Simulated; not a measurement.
The calculation used DFT PBE, scalar-relativistic, plane waves, PAW. All cells share a 420 eV cutoff and Γ-centred k meshes spaced at most about 0.3 Å⁻¹ (about 0.25 or finer for metals, 2π included). No spin polarisation.

All energies are static (0 K, no zero-point motion).

Two relaxed structures of Na₃Re₂Te₂:

A.

```
Na Re Te
1.0
     5.04265   -2.34048    0.00000
     5.04265    2.34048    0.00000
    -1.35658    0.00000    6.81222
Na Re Te
3 2 2
Direct
  0.37011 0.37011 0.24574
  0.62989 0.62989 0.75426
  0.00000 0.00000 0.00000
  0.10755 0.10755 0.45944
  0.89245 0.89245 0.54056
  0.66578 0.66578 0.26646
  0.33422 0.33422 0.73354
```

B.

```
Na Re Te
1.0
     1.80428  -15.50557    0.00000
     1.80428   15.50557    0.00000
     0.00000    0.00000    3.29666
Na Re Te
3 2 2
Direct
  0.40215 0.59785 0.50000
  0.59785 0.40215 0.50000
  0.00000 0.00000 0.00000
  0.27570 0.72430 0.50000
  0.72430 0.27570 0.50000
  0.82879 0.17121 0.00000
  0.17121 0.82879 0.00000
```

**Question.** Which is lower in energy, and by how much?

**Answer.** A is lower, by 135 meV/atom. A has space group C2/m (No. 12), 23.0 Å³/atom and no gap on its mesh; B has space group Cmmm (No. 65), 26.4 Å³/atom and no gap. Counting Na or Re atoms around Te (for each partner element, those within 1.25 times its shortest distance or 1.15 times the sum of covalent radii, where it is the nearest in units of that sum or under 1.3; a plus sign parts groups by distance over the sum of covalent radii), A has Te 10 and B has Te 8+2. The denser one is the lower, and pressure would at first widen the difference. Even the lower one lies +0.17 eV/atom against the reference forms of the elements (uncorrected), so neither is stable at this level. Both come from invented guesses.

Spin–orbit coupling, which can matter for Re and Te, is left out. Cells relaxed within their symmetry can be saddle points.
